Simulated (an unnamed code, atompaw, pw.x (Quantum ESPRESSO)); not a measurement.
boron (B): does the PAW (atompaw) potential hold in the solid?

```
Element                 : boron (B)
Generator               : atompaw 4.2.0.5
Type                    : PAW
Functional              : PBE
Relativity              : scalar-relativistic
Frozen core             : [He]
Valence charge          : 3
Reference configuration : 2s2 2p1
Partial waves           : 2s (bound); 2s channel at 2.35 Ry; 2p (bound); 2p channel at 0.55 Ry; 3d channel at 0.3 Ry; 3d channel at 2.6 Ry
Local potential         : bessel scheme, radius 2.00 bohr
Core correction         : smooth core density matched at 2.95 bohr
Augmentation charge     : sinc compensation charge, radius 2.40 bohr; PAW radius 3.00 bohr; waves and projectors: bloechl
```

Atomic tests: cutoffs needed: 8 Ry and 12 Ry (the cutoffs (Ry, on a coarse ladder) from which the occupation-weighted sum of valence levels, in a spherical-Bessel basis at the reference potential, stays within 10 and 1 mRy of its value at 400 Ry); ghost test: no extra level below or beside the all-electron valence levels (s, p, d, f tested) (spherical-Bessel basis up to 400 Ry, 20 bohr box); lowest eigenvalue of the overlap operator: 0.68 (s channel).

Crystal test: fcc B in pw.x 7.5, no spin, 18³ k-points, Fermi–Dirac smearing 0.01 Ry, cutoffs 40/400 Ry. The reference is all-electron LAPW (unnamed code) with the same functional, mesh and smearing; V0 and B0 come from Birch–Murnaghan fits to the pressures at five volumes. Errors are pseudo minus all-electron; Δ is the rms difference of the E(V) curves that follow from these fits, minima aligned, over ±6 % about the mean V0. Mesh and smearing are coarse, so the numbers serve the comparison and aren't converged zero-temperature values; the lattice is a test structure that the element need not adopt.

All-electron: a0 = 2.867 Å (V0 = 5.89 Å³/atom), B0 = 270.8 GPa.

**Question.** How far does the potential miss the all-electron equation of state?

**Answer.** mean pressure error (GPa): +16.40; a0 (Å): 2.915; a0 error (%): +1.67; B0 error (%): +8.3; Δ (meV/atom): 18.9. The largest radius (3.00 bohr) exceeds half the bond length (1.92 bohr), so the spheres overlap, which is one possible source of error among others. This is a poor potential for the solid.

```tsv
V (Å³/atom)	P all-electron (GPa)	P pseudo (GPa)
5.603	14.83	36.05
5.751	6.76	25.22
5.898	-0.40	15.68
6.045	-6.74	7.27
6.193	-12.37	-0.15
```

**Question.** At the middle volume, how do free energy and pressure move when the wave cutoff is lowered (ecutrho held at 400 Ry)?

**Answer.**

```json
{"cutoff (Ry)": "18", "shift of F (meV/atom)": "+0.5", "shift of P (GPa)": "-0.07"}
{"cutoff (Ry)": "24", "shift of F (meV/atom)": "+0.0", "shift of P (GPa)": "-0.00"}
{"cutoff (Ry)": "32", "shift of F (meV/atom)": "+0.0", "shift of P (GPa)": "+0.00"}
```

The run at the middle volume (195 k-points, 6 iterations) took about 3.1 s on one core of a shared host (Intel(R) Xeon(R) 6975P-C, 192 threads, 1512 GiB, load 37).
